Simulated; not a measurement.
Theory: DFT PBE, scalar-relativistic, plane waves, PAW. All cells share a 420 eV cutoff and Γ-centred k meshes spaced at most about 0.3 Å⁻¹ (about 0.25 or finer for metals, 2π included). No spin polarisation.

These are static total energies at zero pressure.

Question: Order these relaxed structures of Si4IrPt by energy, lowest first, with the energy over the lowest of them.
A. Space group P6/mmm (No. 191), hexagonal, a = 4.253 Å, c = 5.603 Å. Around Si lie 3 Si at 2.46 Å, 1 Si at 2.67 Å, 3 Ir at 2.80 Å, 3 Pt at 2.86 Å and 1 Si at 2.93 Å; around Ir lie 12 Si at 2.80 Å and 2 Pt at 2.80 Å; around Pt lie 2 Ir at 2.80 Å and 12 Si at 2.86 Å.
B. Space group Cc (No. 9), monoclinic, a = 6.710 Å, b = 4.052 Å, c = 14.712 Å, β = 99.6°. Si on its first site has 1 Si at 2.31 Å, 2 Si at 2.47–2.48 Å, 2 Pt at 2.52–2.53 Å, 1 Ir at 2.58 Å and 1 Si at 2.75 Å; around Si on its second site lie 1 Si at 2.31 Å, 2 Si at 2.47–2.48 Å, 2 Ir at 2.48 Å, 1 Pt at 2.61 Å and 1 Si at 2.67 Å; Ir is surrounded by 7 Si at 2.41–2.58 Å; Pt is surrounded by 7 Si at 2.47–2.61 Å; 2 more sites not described.
C. Space group F-43m (No. 216), cubic, a = 6.998 Å. Around Si lie 6 Si at 2.47–2.48 Å, 3 Ir at 2.90 Å and 3 Pt at 2.90 Å; Ir is surrounded by 12 Si at 2.90 Å and 4 Pt at 3.03 Å; Pt has 12 Si at 2.90 Å and 4 Ir at 3.03 Å.
D. Space group P-6m2 (No. 187), hexagonal, a = 3.886 Å, c = 7.407 Å. Around Si on its first site lie 1 Ir at 2.46 Å, 4 Si at 2.49–2.57 Å and 3 Pt at 2.57 Å; Si on its second site is surrounded by 1 Si at 2.41 Å, 1 Pt at 2.50 Å, 3 Ir at 2.55 Å and 3 Si at 2.57 Å; Ir is surrounded by 8 Si at 2.46–2.55 Å; around Pt lie 8 Si at 2.50–2.57 Å.

Answer: B (0 meV/atom), D (153 meV/atom), A (695 meV/atom), C (795 meV/atom). Counting Si atoms around Ir and Pt (those within 1.25 times the shortest such distance or 1.15 times the sum of covalent radii): B has Ir 7, Pt 7; D has Ir 8, Pt 8; A has Ir 12, Pt 12; C has Ir 12, Pt 12. B holds Si–Si nets (shortest 2.31 Å); D holds Si–Si bonds in all directions (shortest 2.41 Å); A holds Si–Si nets (shortest 2.46 Å); C holds Si–Si bonds in all directions (shortest 2.47 Å). Origin: A, C and D, invented; B, invented, then shaken at random and relaxed again. Shaken at random and relaxed again, D falls into B, 153 meV/atom lower, so it is a saddle point or a shallow minimum.

Spin–orbit coupling, which can matter for Ir and Pt, is left out. Cells without such a test can be saddle points. Some candidate types were left out of the draw beforehand, so a known form may be missing.
